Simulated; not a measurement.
The calculation used an electronic-structure code, DFT PBE, scalar-relativistic, plane waves, PAW. Cutoff 420 eV, Γ-centred 10×10×10 mesh (5-atom cell), Gaussian smearing of 0.02 eV, collinear spin.

Energies over the elements count from the elements' standard structures at the same level (F₂ as a molecule), with no fitted energy shifts.

Question: Give a relaxed trial structure of a tetragonal narrow-gap semiconductor with formula WF4, with a gap near 0.4 eV, a formation energy near −2.09 eV/atom, a density near 6.76 g/cm³ and a net moment near 0.4 μB per atom, in a cell of 5 atoms.

Answer: WF4, space group I-42m (No. 121). W has 4 F at 1.93 Å and 4 F at 2.48 Å; F has 1 W at 1.93 Å and 1 W at 2.48 Å.

```cif
data_structure
_symmetry_space_group_name_H-M 'I-42m'
_symmetry_Int_Tables_number 121
_cell_length_a 5.1031
_cell_length_b 5.1031
_cell_length_c 4.9029
_cell_angle_alpha 90.000
_cell_angle_beta 90.000
_cell_angle_gamma 90.000
_cell_volume 127.68
loop_
_atom_site_label
_atom_site_type_symbol
_atom_site_symmetry_multiplicity
_atom_site_Wyckoff_symbol
_atom_site_fract_x
_atom_site_fract_y
_atom_site_fract_z
_atom_site_occupancy
W1 W 2 a 0.00000 0.00000 0.00000 1
F1 F 8 i 0.30573 0.30573 0.76956 1
```

The volume per atom is 12.77 Å³. The density is 6.76 g/cm³. The energy over the elements is −2.089 eV/atom, the gap on the 10×10×10 mesh of the 5-atom cell is 0.44 eV and the net moment per atom is 0.40 μB. The moment by site is W 0.9 μB.

The cell was found from a structure generator's guess, not taken from experiment. Other answers may fit too; this one was computed.

Spin–orbit coupling, which can matter for W, is left out. Kohn–Sham gaps at this level usually fall short of measured ones. Another magnetic order may lie lower. A structure relaxed within its symmetry needn't be a true minimum. Site moments count only spheres around the atoms; the net moment includes the space between them.

Wall time of the runs with 5 atoms in the input, where recorded: PBE single point, 11 s; PBE cell relaxation (2 runs), 96 s to 1.7 min each. They ran on one thread of Arm Neoverse V2. Launch command: `dft run input.yaml --threads 1 --pin off --max-ram 2560MiB --backend cpu --events-out ev --progress --plain --runs-dir out`. The times give a sense of scale, and aren't a controlled comparison. The hosts were shared, so the times are rough. The program was a development build.
